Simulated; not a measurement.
## LuP (rocksalt type) under strong compression

```
Lu P
1.0
     0.00000    2.76256    2.76256
     2.76256    0.00000    2.76256
     2.76256    2.76256    0.00000
Lu P
1 1
Cartesian
  0.0000 0.0000 0.0000
  2.7626 2.7626 2.7626
```

The cell comes from a relaxation on PAW files under the same functional, begun from a prototype that needn't be the stable phase.

Its volume is scaled at fixed shape and fractional positions.

Computed with an electronic-structure code; functional PBE, scalar-relativistic. Settings: a Γ-centred 14×14×14 k mesh, Fermi–Dirac smearing of 0.1 eV, no spin polarisation. Methods: LAPW: all electrons, basis error target 1 meV/atom; PAW: frozen-core files, cutoff 420 eV; crystal datasets: all electrons, by PAW datasets that the program makes for each cell; norm-conserving: pseudopotentials, cutoff 1361 eV.

Energies are extrapolated to zero smearing and count from the unscaled cell; pressure is positive in compression; gaps take the mesh and a band path. No temperature or zero-point motion is included.

Spin–orbit coupling is left out, which matters for the heavy atoms. The structure type is held throughout; the real material can change phase at far lower pressure.

| V/V0 | V (Å³/atom) | P LAPW (GPa) | ΔE LAPW (eV/atom) | P PAW − LAPW (GPa) | ΔE PAW − LAPW (meV/atom) |
| --- | --- | --- | --- | --- | --- |
| 1.00 | 21.08 | 0.00 | 0.000 | 0.00 | 0.0 |
| 0.95 | 20.03 | ? | ? | ? | ? |
| 0.85 | 17.92 | 19.23 | 0.168 | 0.01 | 0.2 |
| 0.75 | 15.81 | 42.6 | 0.562 | 0.04 | 0.5 |
| 0.65 | 13.70 | 82.2 | 1.360 | 0.08 | 1.3 |
| 0.55 | 11.60 | 153.8 | 2.864 | 0.19 | 3.0 |
| 0.45 | 9.49 | 298.0 | 5.717 | 0.50 | 7.3 |
| 0.40 | 8.43 | 428.2 | 8.075 | 0.81 | 11.6 |

Fit the Vinet equation to the LAPW pressures shown (residuals weighted by 1/(|P| + 0.03·Pmax)), and predict the pressure of the withheld row.

The fit gives V0 = 21.10 Å³/atom, B0 = 81.7 GPa and B0′ = 4.19. At 20.03 Å³/atom, x = (V/V0)^(1/3) = 0.9827, and P = 3·B0·(1 − x)/x²·exp[1.5·(B0′ − 1)·(1 − x)] = 4.76 GPa. The run itself gave 4.96 GPa (-4.0 % off) and ΔE = 0.016 eV/atom.

At the smallest volume, how far do crystal datasets and norm-conserving lie from LAPW in pressure?

crystal datasets: 0.00 GPa; norm-conserving: -5.40 GPa, on a LAPW pressure of 428.2 GPa.

How do the Löwdin populations by LAPW change from the unscaled cell to the last row?

Lu 5s 1.97 → 1.84, Lu 6s 0.47 → 0.41, Lu 5p 5.99 → 5.85, Lu 5d 2.17 → 4.40, Lu 4f 13.99 → 13.81, P 2s 1.99 → 1.94, P 3s 1.44 → 0.96, P 3p 3.95 → 2.70 electrons an atom. These are projections on the shells that the free atoms fill; 0.04 e a cell lies outside them at the start and 0.12 e at the end.

Cost: 18 timed runs behind this (inputs of 2 atoms) needed 1.4 to 17 s of wall time each (median 5.6 s), on one thread of AMD EPYC 9R45 (Zen 5). Launch command: `dft run input.yaml --threads 1 --pin off --max-ram 2048MiB --backend cpu --events-out ev --progress --plain --runs-dir out`. The hosts were shared with other jobs. The program was a development build.
